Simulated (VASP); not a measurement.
Crystal: Al2GaP3.

```
Al Ga P
1.0
     2.48054   -5.33303    0.00000
     2.48054    5.33303    0.00000
     0.00000    0.00000    3.89311
Al Ga P
2 1 3
Direct
  0.34050 0.65950 0.50000
  0.65950 0.34050 0.50000
  0.00000 0.00000 0.00000
  0.50000 0.50000 0.00000
  0.14310 0.85690 0.50000
  0.85690 0.14310 0.50000
```

The cell was built by a generator and needn't be a form met in nature.

| Property | Result |
| --- | --- |
| Program | VASP 6.6.1 |
| Task | relaxation of cell and atoms |
| Functional | PBE |
| Potentials or basis | VASP PAW PBE potentials, release 64 (Al, Ga_d, P) |
| Cutoff | 520 eV |
| k mesh | 3 × 3 × 4 |
| Occupations | gaussian, width 0.15 eV |
| Spin | no spin polarisation |

At the start: pressure 11.5 GPa; volume 17.17 Å³/atom.

**Question.** How do energy, volume and symmetry change on relaxing?

**Answer.** Over 13 steps the energy falls by 169.1 meV/atom and the volume is 18.60 Å³/atom (+8.3 %); space group Cmmm (No. 65, to 0.05 Å).

Step by step:
```
step  energy change (eV)  largest force (eV/Å)  pressure (GPa)  volume (Å³)
   1              0.0000                3.6796           11.51       103.00
   2             -0.5030                1.0393           -5.77       122.23
   3             -0.8221                0.6091           -0.77       112.92
   4             -0.8226                0.6347           -0.53       112.70
   5             -0.8226                0.6607           -0.06       112.50
   6             -0.9246                0.5178           -0.80       112.86
   7             -0.9735                0.2980           -0.91       113.23
   8             -1.0057                0.1688            0.07       111.40
   9             -1.0087                0.0984            1.20       110.49
  10             -1.0088                0.1226            0.61       110.77
  11             -1.0088                0.1133            0.61       110.69
  12             -1.0145                0.0316           -0.64       111.81
  13             -1.0147                0.0523            0.01       111.57
```

Final structure:
```
Al Ga P
1.0
     2.60833   -5.52957    0.00000
     2.60833    5.52957    0.00000
     0.00000    0.00000    3.86792
Al Ga P
2 1 3
Cartesian
  2.6083 1.5483 1.9340
  2.6083 -1.5483 1.9340
  0.0000 0.0000 0.0000
  2.6083 0.0000 0.0000
  2.6083 3.9191 1.9340
  2.6083 -3.9191 1.9340
```

Caveat: the k mesh is coarse (spacing up to 0.47 Å⁻¹), so the values aren't converged.

Run time: the PBE cell relaxation behind this (6 atoms in its input) took 2 min of wall time on one MPI rank of Intel Xeon Platinum 8259CL (Skylake/Cascade Lake). Command: `mpirun -np 1 vasp_std > vasp.out`. The host was shared with other jobs.
